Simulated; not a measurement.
**A plane-wave run on CsFe2S3**

input.yaml

```yaml
crystal:
  lattice:
    - [4.66931, 5.693649, 0.0]
    - [4.66931, -5.693649, 0.0]
    - [0.0, 0.0, -5.514933]
  atoms:
    - { symbol: Cs, position: [0.6687, 0.3313, 0.75] }
    - { symbol: Cs, position: [0.3313, 0.6687, 0.25] }
    - { symbol: Fe, position: [0.8527, 0.8527, 0.0] }
    - { symbol: Fe, position: [0.1473, 0.1473, 0.5] }
    - { symbol: Fe, position: [0.1473, 0.1473, 0.0] }
    - { symbol: Fe, position: [0.8527, 0.8527, 0.5] }
    - { symbol: S, position: [0.1178, 0.8822, 0.75] }
    - { symbol: S, position: [0.8822, 0.1178, 0.25] }
    - { symbol: S, position: [0.6109, 0.8361, 0.75] }
    - { symbol: S, position: [0.3891, 0.1639, 0.25] }
    - { symbol: S, position: [0.8361, 0.6109, 0.25] }
    - { symbol: S, position: [0.1639, 0.3891, 0.75] }
  symmetry: { tolerance: 0.0003 }
kpoints:
  mp_grid: { grid: [4, 4, 4], shift: [0, 0, 0] }
  band_path:
    path:
      - [0.0, 0.0, 0.0]
      - [0.5, 0.0, 0.0]
      - [0.5, 0.0, -0.5]
      - [0.0, 0.0, -0.5]
      - [0.5, -0.5, -0.5]
    npoints: 13
magnetization:
  noncollinear: true
  spin_orbit: true
scf:
  occupations: { method: gaussian, width: 0.0278 }
  lower_state_search: "off"
  max_iter: 200
hamiltonian:
  pseudopotentials: { kind: paw_fr }
  xc: pbe
basis:
  ecutwfc: 420
  fft_grid_basis: typed
output:
  forces: true
  stress: true
  eigenvalues: true
  bader: true
  populations: true
  elf: true
  write_potential: true
  volumetric_format: npy
  dos:
    e_range: [-12, 8]
    de: 0.05
    projected: { site_lists: { Cs: [Cs], Fe: [Fe], S: [S] } }
    method: { smearing: { sigma: 0.1, scheme: gaussian } }
checkpoint:
  read: saved_state
```

The saved state is an earlier solution for the same cell, perhaps on another mesh. The state carries no moments; the state need not be the lowest.

Output (shortened):

```
SCF iter   1: F=—  Δρ=4.59e-3  dr2=1.09e-2  dr2_m=0.00e0 (ungated)  |M|=0.00e0 ∫|m|=0.00e0 μB
SCF iter   2: F=—  Δρ=3.28e-3  dr2=3.77e-3  dr2_m=0.00e0 (ungated)  |M|=0.00e0 ∫|m|=0.00e0 μB
SCF iter   3: F=—  Δρ=2.20e-3  dr2=3.34e-3  dr2_m=0.00e0 (ungated)  |M|=0.00e0 ∫|m|=0.00e0 μB
SCF iter   4: F=—  Δρ=4.81e-4  dr2=2.42e-4  dr2_m=0.00e0 (ungated)  |M|=0.00e0 ∫|m|=0.00e0 μB
SCF iter   5: F=—  Δρ=1.08e-4  dr2=4.73e-5  dr2_m=0.00e0 (ungated)  |M|=0.00e0 ∫|m|=0.00e0 μB
SCF iter   6: F=—  Δρ=6.40e-5  dr2=2.05e-5  dr2_m=0.00e0 (ungated)  |M|=0.00e0 ∫|m|=0.00e0 μB
SCF iter   7: F=—  Δρ=2.66e-5  dr2=2.54e-6  dr2_m=0.00e0 (ungated)  |M|=0.00e0 ∫|m|=0.00e0 μB
SCF iter   8: F=—  Δρ=7.03e-6  dr2=1.49e-7  dr2_m=0.00e0 (ungated)  |M|=0.00e0 ∫|m|=0.00e0 μB
SCF iter   9: F=-34691.8633 eV  Δρ=4.27e-6  dr2=3.46e-8  dr2_m=0.00e0 (ungated)  |M|=0.00e0 ∫|m|=0.00e0 μB
Magnetization: |M| = 0.0000 μB,  M = (+0.0000, +0.0000, +0.0000) μB
Absolute magnetization: 0.0000 μB (∫|m|)
  site 0: m = (+0.0000, +0.0000, +0.0000) μB, |m| = 0.0000 μB  (R = 1.45 Å)
  site 1: m = (+0.0000, +0.0000, +0.0000) μB, |m| = 0.0000 μB  (R = 1.45 Å)
  site 2: m = (+0.0000, +0.0000, +0.0000) μB, |m| = 0.0000 μB  (R = 0.92 Å)
  site 3: m = (+0.0000, +0.0000, +0.0000) μB, |m| = 0.0000 μB  (R = 0.92 Å)
  site 4: m = (+0.0000, +0.0000, +0.0000) μB, |m| = 0.0000 μB  (R = 0.92 Å)
  site 5: m = (+0.0000, +0.0000, +0.0000) μB, |m| = 0.0000 μB  (R = 0.92 Å)
  site 6: m = (+0.0000, +0.0000, +0.0000) μB, |m| = 0.0000 μB  (R = 0.98 Å)
  site 7: m = (+0.0000, +0.0000, +0.0000) μB, |m| = 0.0000 μB  (R = 0.98 Å)
  site 8: m = (+0.0000, +0.0000, +0.0000) μB, |m| = 0.0000 μB  (R = 0.92 Å)
  site 9: m = (+0.0000, +0.0000, +0.0000) μB, |m| = 0.0000 μB  (R = 0.92 Å)
  site 10: m = (+0.0000, +0.0000, +0.0000) μB, |m| = 0.0000 μB  (R = 0.92 Å)
  site 11: m = (+0.0000, +0.0000, +0.0000) μB, |m| = 0.0000 μB  (R = 0.92 Å)
Free energy (F): -34691.8633 eV
Harris-Foulkes:  -34691.8633 eV  (|F-HF|=6.39e-9)
Internal energy: -34691.8575 eV  (E = F + TS)
E sigma→0 (E₀):  -34691.8604 eV
Entropy (-TS):   -0.0058 eV (-0.479 meV/atom)
Fermi energy:    6.7511 eV
--- Per-component energies (eV) ---
  E_band       = -1659.9573
  E_kinetic    = 2314.5964
  E_local      = -18903.1853  (includes V_loc(G=0)·N_el)
  E_nonlocal   = 1103.6930
  E_hartree    = 8230.9973
  E_xc         = -1394.8103
  E_vxc        = -1373.9859  (∫ρ·V_xc dr)
  E_paw        = -19205.7977  (= ΣΔE_a)
  E_vpaw       = -1263.0745  (= ΣTr[D̂ρ^β])
  E_aug_tail   = 0.0035  (compensation charges beyond the density's cutoff)
  E_ewald      = -6837.3544
  E_smearing   = -0.0058  (= −TS)
--- Forces (eV/Å), atoms counted from 1 ---
  atom   1  Cs     0.0000     0.0262     0.0000
  atom   2  Cs     0.0000    -0.0262     0.0000
  atom   3  Fe     0.5457     0.0000     0.0000
  atom   4  Fe    -0.5457     0.0000     0.0000
  atom   5  Fe    -0.5457     0.0000     0.0000
  atom   6  Fe     0.5457     0.0000     0.0000
  atom   7  S      0.0000    -2.6080     0.0000
  atom   8  S      0.0000     2.6080     0.0000
  atom   9  S      1.3259     1.6187     0.0000
  atom  10  S     -1.3259    -1.6187     0.0000
  atom  11  S      1.3259    -1.6187     0.0000
  atom  12  S     -1.3259     1.6187     0.0000
--- Stress (GPa, compression-positive) ---
       -7.3816       0.0000       0.0000
        0.0000      -6.8102       0.0000
        0.0000       0.0000     -10.4436
  P = ⅓ Tr σ = -8.2118 GPa (-82.118 kbar)
--- Bader charges: 12 sites ---
  site symbol  charge [e]  shift [e]  m_x [muB]  m_y [muB]  m_z [muB]
     0     Cs      0.8082     0.0000     0.0000     0.0000     0.0000
     1     Cs      0.8082     0.0000     0.0000     0.0000     0.0000
     2     Fe      0.6772     0.0052     0.0000     0.0000     0.0000
     3     Fe      0.6772     0.0052     0.0000     0.0000     0.0000
     4     Fe      0.6772     0.0052     0.0000     0.0000     0.0000
     5     Fe      0.6772     0.0052     0.0000     0.0000     0.0000
     6      S     -0.6985     0.0048     0.0000     0.0000     0.0000
     7      S     -0.6985     0.0048     0.0000     0.0000     0.0000
     8      S     -0.7320     0.0029     0.0000     0.0000     0.0000
     9      S     -0.7320     0.0029     0.0000     0.0000     0.0000
    10      S     -0.7320     0.0029     0.0000     0.0000     0.0000
    11      S     -0.7320     0.0029     0.0000     0.0000     0.0000
```

Origin: a known structure type with other elements, at an estimated volume, so it need not be a known compound. Caveats: started without moments under time reversal, so no moment could form; atoms or cell far from equilibrium.

Cost: the run behind this (12 atoms in its input) took 4.8 min of wall time on 4 threads (processor not recorded). The program was a development build.
